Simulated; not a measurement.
Level of theory: DFT PBE, scalar-relativistic, plane waves, PAW. Several structures of Sc₂Al₃As₃ from a search were relaxed, and the powder pattern of one of them was computed from 10° to 70° in 2θ (λ = 1.5406 Å).

Cu Kα1 powder pattern (kinematic, no thermal factors).
| 2θ (°) | relative intensity |
| --- | --- |
| 18.11 | 12 |
| 24.23 | 16 |
| 27.31 | 26 |
| 28.99 | 37 |
| 31.95 | 100 |
| 33.26 | 28 |
| 35.63 | 1 |
| 36.69 | 46 |
| 36.97 | 49 |
| 42.52 | 82 |
| 45.81 | 67 |
| 46.34 | 4 |
| 49.43 | 36 |
| 49.64 | 3 |
| 52.08 | 5 |
| 52.49 | 4 |
| 54.15 | 15 |
| 55.12 | 13 |
| 60.07 | 42 |
| 61.42 | 3 |
| 66.25 | 1 |
| 66.79 | 21 |
| 66.85 | 5 |
| 67.20 | 5 |

Question: Which structure gives it?
A.

```cif
data_structure
_symmetry_space_group_name_H-M 'Pmmm'
_symmetry_Int_Tables_number 47
_cell_length_a 3.6975
_cell_length_b 3.8803
_cell_length_c 10.3738
_cell_angle_alpha 90.000
_cell_angle_beta 90.000
_cell_angle_gamma 90.000
_cell_volume 148.84
loop_
_atom_site_label
_atom_site_type_symbol
_atom_site_symmetry_multiplicity
_atom_site_Wyckoff_symbol
_atom_site_fract_x
_atom_site_fract_y
_atom_site_fract_z
_atom_site_occupancy
Sc1 Sc 2 q 0.00000 0.00000 0.28163 1
Al1 Al 1 b 0.50000 0.00000 0.00000 1
Al2 Al 1 g 0.00000 0.50000 0.50000 1
Al3 Al 1 e 0.00000 0.50000 0.00000 1
As1 As 2 t 0.50000 0.50000 0.20048 1
As2 As 1 d 0.50000 0.00000 0.50000 1
```

B.

```cif
data_structure
_symmetry_space_group_name_H-M 'P-4m2'
_symmetry_Int_Tables_number 115
_cell_length_a 3.8233
_cell_length_b 3.8233
_cell_length_c 9.9509
_cell_angle_alpha 90.000
_cell_angle_beta 90.000
_cell_angle_gamma 90.000
_cell_volume 145.46
loop_
_atom_site_label
_atom_site_type_symbol
_atom_site_symmetry_multiplicity
_atom_site_Wyckoff_symbol
_atom_site_fract_x
_atom_site_fract_y
_atom_site_fract_z
_atom_site_occupancy
Sc1 Sc 2 g 0.50000 0.00000 0.76502 1
Al1 Al 1 d 0.00000 0.00000 0.50000 1
Al2 Al 1 a 0.00000 0.00000 0.00000 1
Al3 Al 1 c 0.50000 0.50000 0.50000 1
As1 As 2 g 0.00000 0.50000 0.72624 1
As2 As 1 b 0.50000 0.50000 0.00000 1
```

C.

```cif
data_structure
_symmetry_space_group_name_H-M 'P4/mmm'
_symmetry_Int_Tables_number 123
_cell_length_a 3.9585
_cell_length_b 3.9585
_cell_length_c 9.7885
_cell_angle_alpha 90.000
_cell_angle_beta 90.000
_cell_angle_gamma 90.000
_cell_volume 153.39
loop_
_atom_site_label
_atom_site_type_symbol
_atom_site_symmetry_multiplicity
_atom_site_Wyckoff_symbol
_atom_site_fract_x
_atom_site_fract_y
_atom_site_fract_z
_atom_site_occupancy
Sc1 Sc 2 h 0.50000 0.50000 0.71939 1
Al1 Al 1 a 0.00000 0.00000 0.00000 1
Al2 Al 2 e 0.00000 0.50000 0.50000 1
As1 As 2 g 0.00000 0.00000 0.72329 1
As2 As 1 c 0.50000 0.50000 0.00000 1
```

Answer: C. Its strongest line, at 2θ = 31.95°, has d = λ/(2 sin θ) = 2.799 Å and is the (1 1 0) reflection of the conventional P4/mmm cell with a = 3.959 Å, c = 9.789 Å. The others have their strongest lines at 37.8° (Pmmm); 37.8° (P-4m2). In energy it lies 6 meV/atom above the lowest of those shown.

These are computed cells and needn't be stable.

Cost: 3 of the runs behind this (PBE cell relaxation; inputs of 8 atoms) took 2 to 4.5 min of wall time each, on one thread of Arm Neoverse V1. Launch command: `dft run input.yaml --threads 1 --pin off --max-ram 2560MiB --backend cpu --events-out ev --progress --plain --runs-dir out`. The hosts were shared, so the times are rough. The program was a development build.
